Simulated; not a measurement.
Run, TaTeAs

input.yaml

```yaml
crystal:
  lattice:
    - [7.29257598, 0.02313388, -0.01939682]
    - [0.01233282, 3.87565552, -0.0013182]
    - [-0.02544298, -0.00324411, 9.55094819]
  atoms:
    - { symbol: Ta, position: [0.250599, 0.229475, 0.346337] }
    - { symbol: Ta, position: [0.26201, 0.76103, 0.843671] }
    - { symbol: Ta, position: [0.704345, 0.216038, 0.148302] }
    - { symbol: Ta, position: [0.771542, 0.755709, 0.644309] }
    - { symbol: As, position: [0.126278, 0.278957, 0.030464] }
    - { symbol: As, position: [0.393298, 0.730909, 0.554694] }
    - { symbol: As, position: [0.569796, 0.284818, 0.460453] }
    - { symbol: As, position: [0.885551, 0.797732, 0.956873] }
    - { symbol: Te, position: [0.113636, 0.253315, 0.645299] }
    - { symbol: Te, position: [0.427269, 0.819134, 0.159888] }
    - { symbol: Te, position: [0.598682, 0.342709, 0.848907] }
    - { symbol: Te, position: [0.934533, 0.781995, 0.314866] }
kpoints:
  mp_grid: { grid: [3, 5, 2], shift: [0.5, 0.0, 0.0] }
magnetization:
  spin_polarized: false
scf:
  occupations: { method: fermi_dirac }
  lower_state_search: "off"
  max_iter: 200
hamiltonian:
  pseudopotentials: { kind: paw }
  xc: r2scan
basis:
  ecutwfc: 500
  fft_grid_basis: typed
output:
  forces: true
  stress: true
  eigenvalues: true
  bader: true
  populations: true
  elf: true
  write_potential: true
  volumetric_format: npy
  dos:
    e_range: [-12, 8]
    de: 0.05
    projected: { site_lists: { As: [As], Ta: [Ta], Te: [Te] } }
checkpoint:
  read: saved_state
```

The saved state is an earlier solution for the same cell, perhaps on another mesh. 

Output (shortened):

```
SCF iter   1: F=-87211.0560 eV  Δρ=8.46e-4  dr2=8.68e-4  dr2_τ=1.23e-3
SCF iter   2: F=-87211.0565 eV  Δρ=4.63e-4  dr2=3.46e-4  dr2_τ=1.05e-4
SCF iter   3: F=-87211.0566 eV  Δρ=1.86e-4  dr2=1.41e-4  dr2_τ=1.30e-5
SCF iter   4: F=-87211.0566 eV  Δρ=5.56e-5  dr2=2.24e-5  dr2_τ=1.56e-6
SCF iter   5: F=-87211.0567 eV  Δρ=4.35e-5  dr2=2.21e-5  dr2_τ=1.28e-6
SCF iter   6: F=-87211.0568 eV  Δρ=1.14e-5  dr2=1.14e-6  dr2_τ=8.59e-8
SCF iter   7: F=-87211.0568 eV  Δρ=5.99e-6  dr2=2.47e-7  dr2_τ=1.18e-8
SCF iter   8: F=-87211.0568 eV  Δρ=3.10e-6  dr2=1.21e-7  dr2_τ=5.40e-9
SCF iter   9: F=-87211.0568 eV  Δρ=1.66e-6  dr2=1.75e-8  dr2_τ=1.49e-9
Free energy (F): -87211.0568 eV
Harris-Foulkes:  -87211.0568 eV  (|F-HF|=9.66e-9)
Internal energy: -87210.6967 eV  (E = F + TS)
E sigma→0 (E₀):  -87210.8767 eV
Entropy (-TS):   -0.3601 eV (-30.006 meV/atom)
Fermi energy:    14.0056 eV
--- Per-component energies (eV) ---
  E_band       = -2397.3790
  E_kinetic    = 2597.5406
  E_local      = -13439.7492  (includes V_loc(G=0)·N_el)
  E_nonlocal   = -3863.5804
  E_hartree    = 7526.8432
  E_xc         = -1571.3136
  E_vxc        = -1666.7836  (∫ρ·V_xc dr)
  E_paw        = -59828.5880  (= ΣΔE_a)
  E_vpaw       = -1167.5484  (= ΣTr[D̂ρ^β])
  E_aug_tail   = 0.0002  (compensation charges beyond the density's cutoff)
  E_vtau       = 89.0580  (kinetic-family band-sum trace: ∫τ·v_τ [+ j·A + Jᵃ·Aᵃ] dr)
  E_ewald      = -18624.1341
  E_core_change = -7.7153  (= ΣΔE_core)
  E_smearing   = -0.3601  (= −TS)
--- Forces (eV/Å), atoms counted from 1 ---
  atom   1  Ta     0.0496     0.6302     0.5630
  atom   2  Ta    -0.7045    -0.2677     0.3651
  atom   3  Ta     2.1897     1.6599    -0.3986
  atom   4  Ta    -0.5934     0.2617    -0.0847
  atom   5  As     0.3068    -0.0391    -0.0822
  atom   6  As    -0.2410     1.3749     0.5328
  atom   7  As     2.9556    -1.1116    -0.6029
  atom   8  As     0.2465    -0.0124    -0.5675
  atom   9  Te    -2.3593     0.2669     0.0782
  atom  10  Te    -0.9032    -1.9490    -1.1038
  atom  11  Te    -0.9943    -0.5564    -0.0755
  atom  12  Te     0.0474    -0.2574     1.3762
--- Stress (GPa, compression-positive) ---
       -0.9257       1.5788      -0.0104
        1.5788      -2.7630       0.8609
       -0.0104       0.8609      -9.0840
  P = ⅓ Tr σ = -4.2576 GPa (-42.576 kbar)
--- Bader charges: 12 sites ---
  site symbol  charge [e]  shift [e]
     0     Ta      1.2546     0.0016
     1     Ta      1.2336     0.0003
     2     Ta      1.2050     0.0020
     3     Ta      1.1962     0.0004
     4     As     -0.5504     0.0002
     5     As     -0.4737     0.0001
     6     As     -0.5956     0.0009
     7     As     -0.4913     0.0000
     8     Te     -0.6974     0.0002
     9     Te     -0.6969     0.0024
    10     Te     -0.6531     0.0004
    11     Te     -0.7309     0.0003
```

Origin: a known structure type with other elements, at an estimated volume, so it need not be a known compound. Caveats: many states at the Fermi level without spin polarisation, so a magnetic state may lie lower; the k mesh is coarse if the cell is a metal; atoms or cell far from equilibrium.

Run time: the run behind this (12 atoms in its input) took 5.6 min of wall time on one thread (processor not recorded). The program was a development build.
